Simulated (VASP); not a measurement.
## KRuO2: relaxation of cell and atoms with PBE

The system is KRuO2.

```
CELL_PARAMETERS angstrom
4.01285 0.00000 0.00000
0.00000 4.01285 0.00000
0.00000 0.00000 3.71354
ATOMIC_POSITIONS crystal
K 0.50000 0.50000 0.50000
Ru 0.00000 0.00000 0.00000
O 0.50000 0.00000 0.00000
O 0.00000 0.50000 0.00000
```

The cell was built by a generator and needn't be a form met in nature.

| Item | Value |
| --- | --- |
| Program | VASP 6.6.1 |
| Task | relaxation of cell and atoms |
| Functional | PBE |
| Potentials or basis | VASP PAW PBE potentials, release 64 (K_sv, Ru_pv, O) |
| Cutoff | 520 eV |
| k mesh | 4 × 4 × 4 |
| Occupations | gaussian, width 0.15 eV |
| Spin | no spin polarisation |
| Further INCAR settings | PREC = Normal; ALGO = Fast; EDIFF = 0.0001; IBRION = 2; EDIFFG = -0.08; NSW = 24; ISIF = 3 |

* Relaxed volume: 15.64 Å³/atom
* Relaxed cell: a = 3.821 Å, b = 3.821 Å, c = 4.287 Å, α = 90.00°, β = 90.00°, γ = 90.00°
* Space group after relaxing (to 0.05 Å): P4/mmm (No. 123)
* Energy gained by relaxing: 94.1 meV/atom
* Ionic steps: 12
* Pressure after relaxing: 0.0 GPa
* Band gap on the k mesh: none (metal or under the smearing width)

Stress tensor (GPa, compression positive):
```
-0.19  0.00  0.00
 0.00 -0.19  0.00
 0.00  0.00  0.43
```

The path:
```csv
step,energy change (eV),largest force (eV/Å),pressure (GPa),volume (Å³)
1,0.0000,0.0000,-7.89,59.80
2,-0.0717,0.0000,12.75,53.56
3,-0.1849,0.0000,2.37,56.13
4,-0.2340,0.0000,1.97,57.20
5,-0.3458,0.0000,1.63,60.30
6,-0.2399,0.0000,0.92,66.07
7,-0.3730,0.0000,1.40,61.86
8,-0.3746,0.0000,1.02,62.43
9,-0.3747,0.0000,1.01,62.27
10,-0.3742,0.0000,0.99,62.07
11,-0.3662,0.0000,-2.37,63.67
12,-0.3765,0.0000,0.01,62.57
```

Final structure:
```
K Ru O
1.0
     3.82051    0.00000    0.00000
     0.00000    3.82051    0.00000
     0.00000    0.00000    4.28676
K Ru O
1 1 2
Direct
  0.50000 0.50000 0.50000
  0.00000 0.00000 0.00000
  0.50000 0.00000 0.00000
  0.00000 0.50000 0.00000
```

Levels at points of the mesh, in eV from the Fermi level:
| k point | band 13 | band 14 | band 15 | band 16 | band 17 | band 18 | band 19 | band 20 | band 21 |
| --- | --- | --- | --- | --- | --- | --- | --- | --- | --- |
| (0.00, 0.00, 0.00) | -3.04 | -2.59 | -2.59 | -2.20 | -2.09 | -1.59 | -1.59 | 0.98 | 3.65 |
| (0.50, 0.00, 0.00) | -3.99 | -3.78 | -3.71 | -1.51 | -1.47 | 0.77 | 1.19 | 2.96 | 4.69 |
| (0.50, 0.50, 0.00) | -5.22 | -5.22 | -1.67 | -1.46 | 1.18 | 1.18 | 1.39 | 6.59 | 7.11 |
| (0.00, 0.00, 0.50) | -3.30 | -2.66 | -2.66 | -2.18 | -1.62 | -1.62 | -0.73 | 0.98 | 3.10 |
| (0.50, 0.00, 0.50) | -3.96 | -3.64 | -3.41 | -1.68 | -0.64 | 0.76 | 1.13 | 3.34 | 4.22 |
| (0.50, 0.50, 0.50) | -5.04 | -5.04 | -1.65 | -0.06 | 1.17 | 1.17 | 1.50 | 2.48 | 7.12 |

Wall time 2.1 min on 1 thread of Intel(R) Xeon(R) Platinum 8259CL CPU @ 2.50GHz (Skylake/Cascade Lake), with other jobs on the host, peak memory 0.15 GiB.

Caveat: the k mesh is coarse (spacing up to 0.42 Å⁻¹), so the values aren't converged; an odd number of electrons without spin polarisation forces a metal; a magnetic or distorted state may lie lower; the relaxation stopped at a loose force limit of 0.08 eV/Å, so its end isn't a converged minimum.
